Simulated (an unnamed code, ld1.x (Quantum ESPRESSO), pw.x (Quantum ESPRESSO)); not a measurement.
## What a changed setting does to a pw.x run (fcc B)

Potential: norm-conserving RRKJ (Kleinman–Bylander form), ld1.x (Quantum ESPRESSO) 7.5, PBE; core [He], reference 2s2 2p1; waves: 2s (bound): rc 1.20 bohr; 2p (bound): rc 1.90 bohr; 3d channel at 0.1 Ry: rc 1.90 bohr; local part: the d channel; core correction: a·sin(br)/r model core inside 1.20 bohr; rho0 0.02.

The reference run (k-mesh 18³, cutoffs 75/300 Ry, Fermi–Dirac 0.01 Ry, mixing_beta 0.4, conv_thr 1e-9, no spin) gives -3.40 GPa at 5.898 Å³/atom, where all-electron LAPW gives -0.40 GPa. This run, with its own iteration cap, changes smearing to fermi, a wrong or extreme entry chosen on purpose.

```
&control
  calculation='scf', prefix='x', pseudo_dir='./', outdir='./tmp', tstress=.true., disk_io='none'
/
&system
  ibrav=0, nat=1, ntyp=1, ecutwfc=75, ecutrho=300, nbnd=8,
  occupations='smearing', smearing='fermi', degauss=0.01
/
&electrons
  conv_thr=1e-09, mixing_beta=0.4, electron_maxstep=70
/
ATOMIC_SPECIES
B 1.0 B.UPF
CELL_PARAMETERS angstrom
  0.00000000 1.43403007 1.43403007
  1.43403007 0.00000000 1.43403007
  1.43403007 1.43403007 0.00000000
ATOMIC_POSITIONS crystal
B 0.0000 0.0000 0.0000
K_POINTS automatic
18 18 18 0 0 0
```

```bash
pw.x < B.scf.in > B.scf.out
```

**Question.** How does the run end?

**Answer.** It stops with "set_occupations: smearing fermi unknown".

```
Error in routine  set_occupations (1):
      smearing fermi unknown
```

Timing: one of the runs behind this took 1.1 s on one thread of Arm Neoverse V2. The host was shared with other jobs.
